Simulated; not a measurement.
# armchair BP nanoribbon (N = 10, H edges): bands under strain

What gap, if any, does the armchair BP nanoribbon (N = 10, H edges) have, and how does it change under strain?

Method: DFT PBE, plane waves, PAW; relaxation of a wire's period, in the first sound run; inputs show where later runs differ.

## Step 1: Set-up

The cell holds 24 atoms: 10 B, 10 P and 4 H. Its edges and angles: a = 23.887 Å, b = 7.000 Å, c = 5.580 Å, α = 90.0°, β = 90.0°, γ = 90.0°. Vacuum lies along a and b. The structure's axis is c.

## Step 2: Relaxation of atoms and period

Band widths follow the bond lengths, so the wire is relaxed first. The atoms and the third cell vector are free; the box across stays fixed as vacuum. A Fermi-Dirac smearing is set since the result may be a metal. The pressure printed is a third of the stress's trace over the whole box, vacuum included; only the stress along the axis is relaxed.

Contents of input.yaml:

```yaml
crystal:
  lattice:
    - [23.887, 0.0, 0.0]
    - [0.0, 7.0, 0.0]
    - [0.0, 0.0, 5.58]
  atoms:
    - { symbol: B, position: [0.196555242, 0.5, 0.0] }
    - { symbol: B, position: [0.331424187, 0.5, 0.0] }
    - { symbol: B, position: [0.466293133, 0.5, 0.0] }
    - { symbol: B, position: [0.601162078, 0.5, 0.0] }
    - { symbol: B, position: [0.736031024, 0.5, 0.0] }
    - { symbol: P, position: [0.196555242, 0.5, 0.333333333] }
    - { symbol: P, position: [0.331424187, 0.5, 0.333333333] }
    - { symbol: P, position: [0.466293133, 0.5, 0.333333333] }
    - { symbol: P, position: [0.601162078, 0.5, 0.333333333] }
    - { symbol: P, position: [0.736031024, 0.5, 0.333333333] }
    - { symbol: H, position: [0.845158853, 0.5, 0.396953405] }
    - { symbol: H, position: [0.146523213, 0.5, 0.456989247] }
    - { symbol: B, position: [0.263989714, 0.5, 0.5] }
    - { symbol: B, position: [0.39885866, 0.5, 0.5] }
    - { symbol: B, position: [0.533727605, 0.5, 0.5] }
    - { symbol: B, position: [0.668596551, 0.5, 0.5] }
    - { symbol: B, position: [0.803465497, 0.5, 0.5] }
    - { symbol: P, position: [0.263989714, 0.5, 0.833333333] }
    - { symbol: P, position: [0.39885866, 0.5, 0.833333333] }
    - { symbol: P, position: [0.533727605, 0.5, 0.833333333] }
    - { symbol: P, position: [0.668596551, 0.5, 0.833333333] }
    - { symbol: P, position: [0.803465497, 0.5, 0.833333333] }
    - { symbol: H, position: [0.154861885, 0.5, 0.896953405] }
    - { symbol: H, position: [0.853497525, 0.5, 0.956989247] }
kpoints:
  mp_grid: { grid: [1, 1, 15] }
scf:
  occupations: { method: fermi_dirac, width: 0.05 }
hamiltonian:
  xc: pbe
relax:
  cell: { fix: [a, b, alpha, beta, gamma] }
  max_steps: 45
  f_tol: 0.03
```

Started as:

```bash
$ dft run input.yaml --threads 4 --pin off --max-ram 16384MiB --backend cpu --events-out ev --progress --plain --runs-dir out
```

Numbers of over 12 decimals in the logs are rounded to 6 here.

Log:

```text
Engine: dft, aarch64-unknown-linux-gnu
Pseudopotentials: kind: paw
Pseudopotential: B, paw, valence charge 3, recommended cutoff 420 eV (normal), B.paw
Pseudopotential: P, paw, valence charge 5, recommended cutoff 420 eV (normal), P.paw
Pseudopotential: H, paw, valence charge 1, recommended cutoff 420 eV (normal), H.paw
Functional definition: PBE
  parameter kappa = 0.804
  parameter beta = 0.066725
  exchange = pbe_x(kappa = kappa, mu = beta*pi^2/3)
  correlation = pbe_c(beta = beta)
Crystal: 24 atoms, lattice volume = 933.026 Å³
Basis set: ecut = 420 eV, 18223 PW (Γ), exchange–correlation on 320×96×80 points (8 copies of the dense FFT grid, shifted against one another)
Bands: 66, of which v1, the nominal top of the filled ones, is band 42 counted from 1 (41 counted from 0)
Symmetry: 4 space group operations
Space group: Pmc21 (ITA 26), of the structure as read, at distance tolerance 9.8e-5 Å
k-points: 8 of 15 (time reversal used)
Non-local potential: B, projectors of the file, l = 0: 2, l = 1: 2, l = 2: 1
Non-local potential: P, projectors of the file, l = 0: 2, l = 1: 2, l = 2: 2
Non-local potential: H, projectors of the file, l = 0: 2, l = 1: 1
PAW form: soft (Blöchl's): semilocal exchange-correlation on the pseudo side does not see the compensation charge
PAW one-centre angular grid: B, 110 points (default); XC on 64 Gauss nodes
PAW one-centre angular grid: P, 110 points (default); XC on 64 Gauss nodes
PAW one-centre angular grid: H, 110 points (default); XC on 64 Gauss nodes
Initial density: superposition of atomic densities (neutral atoms: chi_scale 0, normalization atom), corrected by the library's trained network
Initial wavefunctions: pseudopotential atomic-orbital guess
Functional: x = pbe(κ = 0.804, μ = 0.219515), c = pbe(β = 0.066725)
SCF iter   1: F=—  HF=-9179.174588 eV  |F-HF|=—  |Δ(HF+E_count)|=         —  Δρ=1.64e-3  dr2=5.92e-2  ethr=1.77e-3  ⟨swp⟩=10.9  Hψ=3513  notcnv=0  defer=65
preconditioner: auto → Resta (q_TF=auto, 1.827 Å⁻¹)  ε∞=2.3  [insulator: Δε(μ)=1.199 eV  Ē_g=9.727 eV  σ=0.050 eV  W_gap=1.00  n_scr=102 (ndim 8)  ℏωp=11.1 eV  f_vac=0.525  D(μ)=0.00/eV (n_scr^D=0)  ε∞_Penn≈2.3  vacuum switching on, ρ_ref=6.9e-3 e/Å³]
SCF iter   2: F=—  HF=-9179.189665 eV  |F-HF|=—  |Δ(HF+E_count)|=   1.51e-2  Δρ=7.42e-4  dr2=1.62e-2  ethr=7.05e-5  ⟨swp⟩=2.8  Hψ=886  notcnv=0  defer=120
SCF iter   3: F=—  HF=-9179.193811 eV  |F-HF|=—  |Δ(HF+E_count)|=   4.15e-3  Δρ=4.46e-4  dr2=1.22e-2  ethr=1.92e-5  ⟨swp⟩=2.0  Hψ=636  notcnv=0  defer=120
SCF iter   4: F=—  HF=-9179.194351 eV  |F-HF|=—  |Δ(HF+E_count)|=   5.41e-4  Δρ=1.73e-4  dr2=1.60e-3  ethr=1.45e-5  ⟨swp⟩=2.4  Hψ=602  notcnv=0  defer=120
SCF iter   5: F=—  HF=-9179.194527 eV  |F-HF|=—  |Δ(HF+E_count)|=   1.75e-4  Δρ=7.72e-5  dr2=1.04e-4  ethr=1.90e-6  ⟨swp⟩=2.5  Hψ=664  notcnv=0  defer=120
SCF iter   6: F=—  HF=-9179.194511 eV  |F-HF|=—  |Δ(HF+E_count)|=   1.58e-5  Δρ=3.48e-5  dr2=1.56e-5  ethr=1.24e-7  ⟨swp⟩=2.6  Hψ=793  notcnv=0  defer=120
SCF iter   7: F=—  HF=-9179.194499 eV  |F-HF|=—  |Δ(HF+E_count)|=   1.15e-5  Δρ=9.10e-6  dr2=1.23e-6  ethr=1.86e-8  ⟨swp⟩=2.0  Hψ=845  notcnv=0  defer=125
SCF iter   8: F=-9179.194502 eV  HF=-9179.194502 eV  |F-HF|=2.27e-7  |Δ(HF+E_count)|=   2.96e-6  Δρ=3.36e-6  dr2=9.53e-8  ethr=1.19e-10  ⟨swp⟩=4.0  Hψ=2224  notcnv=0
SCF 1 converged in 8 iterations: F = -9179.194502 eV  dr2 = 9.53e-8
  greatest PAW one-centre occupation: 0.775 electrons in one spin orbital (limit 2), on the P atom at site 19 (counted from 0), in its partial waves of l = 0
relax step   1: F+E_penalty+E_count = -9179.19450243 eV  Δ(F+E_penalty+E_count) = +0.000e0 eV  max|allowed force component| = 1.368e0 eV/Å  Δτ_max = 0.0000 Å  P = -0.075 GPa  Ω = 933.026 Å³  fix = [a, b, alpha, beta, gamma]  reactions: a -0.133, b +0.356 GPa  (8 SCF iters, dr2 threshold 1.00e-7 eV, accepted)
Crystal: 24 atoms, lattice volume = 934.076 Å³
Basis set: ecut = 420 eV, 18247 PW (Γ), exchange–correlation on 320×96×80 points (8 copies of the dense FFT grid, shifted against one another)
Initial density: handed on by an earlier stage of this run
Initial wavefunctions: those handed on with the density
iter 1 solved again at ethr=7.84e-5 eV; its pass at ethr=3.10e-3 eV (dr2=6.58e-2 eV) is discarded
SCF iter   1: F=—  HF=-9179.369399 eV  |F-HF|=—  |Δ(HF+E_count)|=         —  Δρ=3.66e-3  dr2=6.67e-2  ethr=7.84e-5  ⟨swp⟩=5.8  Hψ=2828  notcnv=0  defer=1
preconditioner: auto → Resta (q_TF=auto, 1.826 Å⁻¹)  ε∞=2.3  [insulator: Δε(μ)=1.183 eV  Ē_g=9.739 eV  σ=0.050 eV  W_gap=1.00  n_scr=102 (ndim 8)  ℏωp=11.1 eV  f_vac=0.523  D(μ)=0.00/eV (n_scr^D=0)  ε∞_Penn≈2.3  vacuum switching on, ρ_ref=6.9e-3 e/Å³]
SCF iter   2: F=—  HF=-9179.358432 eV  |F-HF|=—  |Δ(HF+E_count)|=   1.10e-2  Δρ=1.75e-3  dr2=1.46e-2  ethr=7.84e-5  ⟨swp⟩=2.5  Hψ=749  notcnv=0  defer=1
SCF iter   3: F=—  HF=-9179.356984 eV  |F-HF|=—  |Δ(HF+E_count)|=   1.45e-3  Δρ=3.03e-4  dr2=1.85e-3  ethr=1.74e-5  ⟨swp⟩=2.5  Hψ=821  notcnv=0  defer=1
SCF iter   4: F=—  HF=-9179.356517 eV  |F-HF|=—  |Δ(HF+E_count)|=   4.67e-4  Δρ=7.99e-5  dr2=5.80e-5  ethr=2.20e-6  ⟨swp⟩=2.0  Hψ=747  notcnv=0  defer=1
SCF iter   5: F=—  HF=-9179.356528 eV  |F-HF|=—  |Δ(HF+E_count)|=   1.12e-5  Δρ=2.71e-5  dr2=2.59e-5  ethr=6.90e-8  ⟨swp⟩=2.4  Hψ=874  notcnv=0  defer=1
SCF iter   6: F=—  HF=-9179.356526 eV  |F-HF|=—  |Δ(HF+E_count)|=   1.60e-6  Δρ=1.10e-5  dr2=8.35e-6  ethr=3.08e-8  ⟨swp⟩=2.1  Hψ=698  notcnv=0  defer=1
SCF iter   7: F=-9179.356525 eV  HF=-9179.356525 eV  |F-HF|=1.32e-7  |Δ(HF+E_count)|=   9.65e-7  Δρ=4.99e-6  dr2=3.85e-7  ethr=2.86e-9  ⟨swp⟩=4.0  Hψ=1892  notcnv=0
SCF 2 converged in 7 iterations: F = -9179.356525 eV  dr2 = 3.85e-7
  greatest PAW one-centre occupation: 0.775 electrons in one spin orbital (limit 2), on the P atom at site 20 (counted from 0), in its partial waves of l = 0
relax step   2: F+E_penalty+E_count = -9179.35652504 eV  Δ(F+E_penalty+E_count) = -1.620e-1 eV  max|allowed force component| = 5.538e-1 eV/Å  Δτ_max = 0.0796 Å  P = -0.016 GPa  Ω = 934.076 Å³  energy of the carried Pulay correction = -2.593e-4 eV  fix = [a, b, alpha, beta, gamma]  reactions: a -0.034, b +0.351 GPa  (7 SCF iters, dr2 threshold 2.40e-6 eV, accepted)
Crystal: 24 atoms, lattice volume = 932.599 Å³
Basis set: ecut = 420 eV, 18207 PW (Γ), exchange–correlation on 320×96×80 points (8 copies of the dense FFT grid, shifted against one another)
iter 1 solved again at ethr=1.66e-5 eV; its pass at ethr=3.10e-3 eV (dr2=1.40e-2 eV) is discarded
[...]
SCF iter   6: F=-9179.380042 eV  HF=-9179.380043 eV  |F-HF|=4.50e-7  |Δ(HF+E_count)|=   2.10e-6  Δρ=7.39e-6  dr2=1.04e-6  ethr=2.86e-9  ⟨swp⟩=4.8  Hψ=1948  notcnv=0
SCF 3 converged in 6 iterations: F = -9179.380042 eV  dr2 = 1.04e-6
  greatest PAW one-centre occupation: 0.776 electrons in one spin orbital (limit 2), on the P atom at site 6 (counted from 0), in its partial waves of l = 0
relax step   3: F+E_penalty+E_count = -9179.38004223 eV  Δ(F+E_penalty+E_count) = -2.352e-2 eV  max|allowed force component| = 3.658e-2 eV/Å  Δτ_max = 0.0243 Å  P = +0.115 GPa  Ω = 932.599 Å³  energy of the carried Pulay correction = +1.056e-4 eV  fix = [a, b, alpha, beta, gamma]  reactions: a -0.009, b +0.350 GPa  (6 SCF iters, dr2 threshold 2.40e-6 eV, accepted)
[...]
relax step   4: F+E_penalty+E_count = -9179.38020004 eV  Δ(F+E_penalty+E_count) = -1.578e-4 eV  max|allowed force component| = 3.861e-3 eV/Å  Δτ_max = 0.0022 Å  P = +0.118 GPa  Ω = 932.701 Å³  energy of the carried Pulay correction = +8.052e-5 eV  fix = [a, b, alpha, beta, gamma]  reactions: a +0.003, b +0.350 GPa  (6 SCF iters, dr2 threshold 8.36e-8 eV, accepted)
Initial wavefunctions: pseudopotential atomic-orbital guess (no wavefunctions were taken with the density)
iter 1 solved again at ethr=6.34e-7 eV; its pass at ethr=3.10e-3 eV (dr2=5.33e-4 eV) is discarded
SCF iter   1: F=—  HF=-9179.380184 eV  |F-HF|=—  |Δ(HF+E_count)|=         —  Δρ=2.03e-6  dr2=3.25e-8  ethr=6.34e-7  ⟨swp⟩=8.0  Hψ=5466  notcnv=0  defer=9
eigensolver tolerance schedule: the retry pair's looser diagonalisation over-reported the residual by 16367.48 of it (diagonalisation noise at an unbounded share of the residual, at the tolerance the schedule requests for it); recorded, not acted on — ethr = c·dr2/N_el stays at c = 1.0e-1
preconditioner: auto → Resta (q_TF=auto, 1.827 Å⁻¹)  ε∞=2.3  [insulator: Δε(μ)=1.186 eV  Ē_g=9.751 eV  σ=0.050 eV  W_gap=1.00  n_scr=102 (ndim 8)  ℏωp=11.1 eV  f_vac=0.522  D(μ)=0.00/eV (n_scr^D=0)  ε∞_Penn≈2.3  vacuum switching on, ρ_ref=6.9e-3 e/Å³]
SCF iter   2: F=—  HF=-9179.380083 eV  |F-HF|=—  |Δ(HF+E_count)|=   1.02e-4  Δρ=1.06e-6  dr2=1.75e-8  ethr=3.87e-11  ⟨swp⟩=4.0  Hψ=1451  notcnv=0  defer=8
SCF iter   3: F=—  HF=-9179.380083 eV  |F-HF|=—  |Δ(HF+E_count)|=  5.18e-10  Δρ=7.50e-7  dr2=3.67e-9  ethr=2.08e-11  ⟨swp⟩=2.0  Hψ=533  notcnv=0  defer=8
SCF iter   4: F=—  HF=-9179.380083 eV  |F-HF|=—  |Δ(HF+E_count)|=   1.61e-9  Δρ=3.97e-7  dr2=1.27e-9  ethr=4.36e-12  ⟨swp⟩=2.8  Hψ=732  notcnv=0  defer=8
SCF iter   5: F=-9179.380083 eV  HF=-9179.380083 eV  |F-HF|=1.36e-10  |Δ(HF+E_count)|=  7.82e-10  Δρ=9.51e-8  dr2=1.91e-10  ethr=1.00e-12  ⟨swp⟩=3.8  Hψ=1952  notcnv=0
SCF 5 converged in 5 iterations: F = -9179.380083 eV  dr2 = 1.91e-10
relax step   5: F+E_penalty+E_count = -9179.38008279 eV  Δ(F+E_penalty+E_count) = +1.173e-4 eV  max|allowed force component| = 3.844e-3 eV/Å  Δτ_max = 0.0000 Å  P = +0.117 GPa  Ω = 932.701 Å³  fix = [a, b, alpha, beta, gamma]  reactions: a +0.003, b +0.346 GPa  stress off target by 1.47e-3 GPa on what of the cell is left free  SCF on the basis re-selected at this cell (its energy is not comparable with the rows above)  (5 SCF iters)
basis re-selected at this cell: Δ(F+E_penalty+E_count) = +1.173e-4 eV, ΔP = -0.001 GPa vs the last step (what re-selecting the basis moved, of the pressure what is left beyond the Pulay correction that the steps carried, after the strain that the cell walked since its last selection, with what the two solves' SCF thresholds leave and, on support functions, any second-order correction that the steps lacked; it is no m [...]
SCF converged after 5 iterations
Free energy (F): -9179.380083 eV
Harris-Foulkes:  -9179.380083 eV  (|F-HF|=1.36e-10)
Internal energy: -9179.380080 eV  (E = F + TS)
E sigma→0 (E₀):  -9179.380081 eV
Entropy (-TS):   -0.000003 eV (-0.000 meV/atom)
Fermi energy:    -0.838180 eV
--- Per-component energies (eV) ---
  E_band       = -610.642587
  E_kinetic    = 1237.411317
  E_local      = -10401.688620  (includes V_loc(G=0)·N_el)
  E_nonlocal   = 466.459297
  E_hartree    = 4608.291730
  E_xc         = -964.607476
  E_vxc        = -1023.419308  (∫ρ·V_xc dr)
  E_paw        = -6483.154890  (= ΣΔE_a)
  E_vpaw       = -105.983926  (= ΣTr[D̂ρ^β])
  E_aug_tail   = -0.005032  (compensation charges beyond the density's cutoff)
  E_ewald      = 2357.913594
  E_smearing   = -0.000003  (= −TS)
  E_closure    = 0.000000  (closes the sum)
  Σ components = -9179.380083   (vs F -9179.380083, Δ=0.00e0)
--- Forces (eV/Å), atoms counted from 1 ---
  atom   1  B      0.00260169     0.00000000    -0.00154821
  atom   2  B     -0.00384424    -0.00000000     0.00026688
  atom   3  B     -0.00171305    -0.00000000    -0.00118177
  atom   4  B     -0.00174155    -0.00000000    -0.00069233
  atom   5  B     -0.00172545    -0.00000000    -0.00094232
  atom   6  P     -0.00373256    -0.00000000     0.00197268
  atom   7  P      0.00105942     0.00000000     0.00066617
  atom   8  P      0.00024147     0.00000000    -0.00090680
  atom   9  P      0.00088966     0.00000000     0.00096539
  atom  10  P     -0.00011781    -0.00000000     0.00084851
  atom  11  H      0.00209241     0.00000000     0.00074382
  atom  12  H      0.00194509     0.00000000    -0.00019191
  atom  13  B      0.00172545     0.00000000    -0.00094232
  atom  14  B      0.00174155     0.00000000    -0.00069233
  atom  15  B      0.00171305     0.00000000    -0.00118177
  atom  16  B      0.00384424     0.00000000     0.00026688
  atom  17  B     -0.00260169    -0.00000000    -0.00154821
  atom  18  P      0.00011781     0.00000000     0.00084851
  atom  19  P     -0.00088966    -0.00000000     0.00096539
  atom  20  P     -0.00024147    -0.00000000    -0.00090680
  atom  21  P     -0.00105942    -0.00000000     0.00066617
  atom  22  P      0.00373256     0.00000000     0.00197268
  atom  23  H     -0.00209241    -0.00000000     0.00074382
  atom  24  H     -0.00194509    -0.00000000    -0.00019191
  max |Σ_I F_I| component: 2.29e-7 eV/Å
--- Stress (GPa, compression-positive) ---
        0.003251       0.000000       0.000000
        0.000000       0.345975       0.000000
        0.000000       0.000000       0.001474
  P = ⅓ Tr σ = 0.1169 GPa (1.169 kbar)
--- Relaxed structure (4 steps of the walk, 4 accepted, 1 SCFs on fresh bases) ---
  F+E_penalty+E_count = -9179.38008279 eV   max|allowed force component| = 3.844e-3 eV/Å   (the final SCF, on the basis selected at the relaxed cell)
  cell:  # Å, volume = 932.7006 Å³
    - [23.887, 0, 0]
    - [0, 7.0, 0]
    - [0, 0, 5.578053]
  atoms:
    - { symbol: B, position: [0.197084, 0.5, -0.0006398] }
    - { symbol: B, position: [0.331778, 0.5, 0.00121594] }
    - { symbol: B, position: [0.466371, 0.5, 0.00180886] }
    - { symbol: B, position: [0.600753, 0.5, 0.00218619] }
    - { symbol: B, position: [0.735036, 0.5, 0.00236578] }
    - { symbol: P, position: [0.200106, 0.5, 0.324168] }
    - { symbol: P, position: [0.332011, 0.5, 0.334476] }
    - { symbol: P, position: [0.466459, 0.5, 0.335073] }
    - { symbol: P, position: [0.600842, 0.5, 0.334823] }
    - { symbol: P, position: [0.735582, 0.5, 0.336123] }
    - { symbol: H, position: [0.846846, 0.5, 0.396637] }
    - { symbol: H, position: [0.149241, 0.5, 0.452372] }
    - { symbol: B, position: [0.264985, 0.5, 0.502366] }
    - { symbol: B, position: [0.399267, 0.5, 0.502186] }
    - { symbol: B, position: [0.533649, 0.5, 0.501809] }
    - { symbol: B, position: [0.668243, 0.5, 0.501216] }
    - { symbol: B, position: [0.802937, 0.5, 0.499360] }
    - { symbol: P, position: [0.264438, 0.5, 0.836123] }
    - { symbol: P, position: [0.399179, 0.5, 0.834823] }
    - { symbol: P, position: [0.533562, 0.5, 0.835073] }
    - { symbol: P, position: [0.668009, 0.5, 0.834476] }
    - { symbol: P, position: [0.799914, 0.5, 0.824168] }
    - { symbol: H, position: [0.153175, 0.5, 0.896637] }
    - { symbol: H, position: [0.850780, 0.5, 0.952372] }
```

Elapsed: 60 s, on 4 threads of Arm Neoverse V1, shared host; peak memory 1.6 GiB.

Relaxation path:

```csv
step,energy less that of the first step (eV),largest force component (eV/Å),pressure (GPa),volume (Å³)
1,0.0000,1.3676,-0.07,933.03
2,-0.1620,0.5538,-0.02,934.08
3,-0.1855,0.0366,0.12,932.60
4,-0.1857,0.0039,0.12,932.70
5*,-0.1856,0.0038,0.12,932.70
```

Relaxation steps marked * repeat the geometry before them on a plane-wave basis chosen anew for their cell, so energy and pressure can jump there.

The run keeps the 4 symmetry operations that it works with, so distortions that break them were not tested.

```csv
cell as run,before,after,change
c (Å),5.580,5.578,-0.0 %
```

The atoms that moved most (Å, along periodic axes as changes of fractional coordinates times the final cell, across vacuum about the mean position):

```csv
atom,dx,dy,dz,length
P22,-0.085,0.000,-0.051,0.099
P6,0.085,0.000,-0.051,0.099
H12,0.065,0.000,-0.026,0.070
H24,-0.065,0.000,-0.026,0.070
H11,0.040,0.000,-0.002,0.040
H23,-0.040,0.000,-0.002,0.040
B13,0.024,0.000,0.013,0.027
B5,-0.024,0.000,0.013,0.027
```

Numbers from this step:

```
cell length along the wire : 5.578 Å
```

The cell's length comes to 5.578 Å with spin left out.

[end of part 1 of 3]

[Logs are printed without paths, hosts, clocks, repeated set-up lines and the standing remarks that a program may print on its own settings, such as how far it seeks lower states.]

[Hosts, paths, dates, database ids (printed as entryN), source tags and the programs' standing remarks are cut or masked in the printed files.]
